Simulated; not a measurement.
Computed with an electronic-structure code, DFT PBE, scalar-relativistic, plane waves, PAW, and for the lanthanide a 4f-in-core norm-conserving potential. Settings: cutoff 690 eV, Γ-centred meshes spaced at most about 0.3 Å⁻¹, and about 0.25 Å⁻¹ or finer for metals (2π included), Gaussian smearing. Spin is collinear in cells that carry moments; the others ran without spin or lost their moments.

All energies are static (0 K, no zero-point motion).

Task: Order these relaxed structures of HoNbTe₃ by energy, lowest first, with the energy over the lowest of them.
A. (parallel moments up to 0.2 μB) Space group Pm-3m (No. 221), cubic, a = 5.417 Å. Around Ho lie 12 Te at 3.83 Å; Nb is surrounded by 6 Te at 2.71 Å; Te is surrounded by 2 Nb at 2.71 Å, 4 Ho at 3.83 Å and 8 Te at 3.83 Å.
B. (parallel moments up to 3.2 μB, with smaller opposite ones on Te) Space group Pm-3m (No. 221), cubic, a = 5.726 Å. Around Ho lie 6 Te at 2.86 Å; Nb has 12 Te at 4.05 Å; around Te lie 2 Ho at 2.86 Å, 4 Nb at 4.05 Å and 8 Te at 4.05 Å.
C. (parallel moments up to 0.6 μB) Space group P4/mmm (No. 123), tetragonal, a = 3.922 Å, c = 9.591 Å. Around Ho lie 4 Te at 2.77 Å and 2 Te at 3.19 Å; Nb has 8 Te at 3.21 Å; around Te on a site of symmetry 4mm lie 1 Ho at 3.19 Å, 4 Nb at 3.21 Å and 1 Te at 3.22 Å; Te on a site of symmetry 4/mmm is surrounded by 4 Ho at 2.77 Å.
D. (no moments) Space group P6_3/mmc (No. 194), hexagonal, a = 7.743 Å, c = 5.499 Å. Ho has 6 Te at 3.38 Å and 6 Te at 3.88 Å; Nb has 2 Nb at 2.75 Å and 6 Te at 2.85 Å; Te has 2 Nb at 2.85 Å, 2 Ho at 3.38 Å, 2 Te at 3.42 Å, 4 Te at 3.71 Å and 2 Ho at 3.88 Å.

Result: D (0 meV/atom), C (45 meV/atom), A (327 meV/atom), B (852 meV/atom). Forms: D P6_3/mmc; C P4/mmm; A cubic perovskite type, Pm-3m; B cubic perovskite type, Pm-3m. Counting Te atoms around Ho and Nb (those within 1.25 times the shortest such distance or 1.15 times the sum of covalent radii, 1.27 where that leaves under three; a plus sign parts nearer from farther groups; the shortest distance is added where it exceeds 1.18 times the sum of covalent radii): D has Ho 6+6, Nb 6; C has Ho 4+2, Nb 8; A has Ho 12, Nb 6; B has Ho 6, Nb 12 from 4.0 Å. All come from invented guesses.

These runs have no spin–orbit coupling, which can matter for Te. Another magnetic order may lie lower. Cells relaxed within their symmetry can be saddle points. Some types were kept out of the candidates beforehand, so the set may lack a known form.

The lanthanide is trivalent by construction, without f bands, f moments or other valences.
